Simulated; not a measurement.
Theory: DFT PBE, scalar-relativistic, plane waves, PAW. All cells share a 420 eV cutoff and Γ-centred k meshes spaced at most about 0.3 Å⁻¹ (about 0.25 or finer for metals, 2π included). No spin polarisation in the final relaxations.

All energies are static (0 K, no zero-point motion).

Two relaxed structures of BiSbS:

A.

Space group P4/nmm:1 (No. 129). a = 4.364 Å, b = 4.364 Å, c = 8.697 Å, α = 90.00°, β = 90.00°, γ = 90.00°
```
atom  site  symmetry       x       y       z
  Sb    2c       4mm  0.0000  0.5000  0.3280
  Bi    2a      -4m2  0.0000  0.0000  0.0000
   S    2c       4mm  0.0000  0.5000  0.6200
```

B.

Space group Fmmm (No. 69). a = 7.185 Å, b = 8.391 Å, c = 11.354 Å, α = 90.00°, β = 90.00°, γ = 90.00°
```json
{"atom": "Sb", "site": "8h", "symmetry": "m2m", "x": "0.5000", "y": "0.8345", "z": "0.0000"}
{"atom": "Bi", "site": "8f", "symmetry": "222", "x": "0.7500", "y": "0.2500", "z": "0.2500"}
{"atom": "S", "site": "8i", "symmetry": "mm2", "x": "0.5000", "y": "0.0000", "z": "0.3220"}
```

**Question.** Which form is favoured at zero pressure, and by what margin per atom?

**Answer.** B is lower, by 67 meV/atom. A has space group P4/nmm (No. 129), 27.6 Å³/atom and no gap on its mesh; B has space group Fmmm (No. 69), 28.5 Å³/atom and no gap. Counting S atoms around Bi and Sb (those within 1.25 times the shortest such distance or 1.15 times the sum of covalent radii, 1.27 where that leaves under three; a plus sign parts nearer from farther groups; the shortest distance is added where it exceeds 1.18 times the sum of covalent radii), A has Bi 4 from 4.0 Å, Sb 1+4 and B has Bi 4, Sb 2+2 from 3.5 Å. B holds Sb–Sb pairs (shortest 2.78 Å); in A the shortest Sb–Sb distance is 4.30 Å. The lower one is the more open, so pressure narrows the difference. Even the lower one lies +0.09 eV/atom against the reference forms of the elements (uncorrected), so neither is stable at this level. In A, Sb has 1 S at 2.54 Å and 4 S at 3.12 Å; Bi has 4 Bi at 3.09 Å; S is surrounded by 1 Sb at 2.54 Å. In B, Sb has 1 Sb at 2.78 Å; around Bi lie 4 S at 2.88 Å; S has 4 Bi at 2.88 Å. Both come from invented guesses.

Spin–orbit coupling, which can matter for Bi and Sb, is left out. Cells relaxed within their symmetry can be saddle points.

Timing: of two of the runs behind this (PBE cell relaxation; inputs of 6 atoms), the shorter took 5.9 min of wall time and the longer 7.5 min, on one thread of Intel Xeon at 2.5 GHz (Skylake/Cascade Lake). Launch command: `dft run input.yaml --threads 1 --pin off --max-ram 2560MiB --backend cpu --events-out ev --progress --plain --runs-dir out`. The hosts were shared with other jobs. The program was a development build.
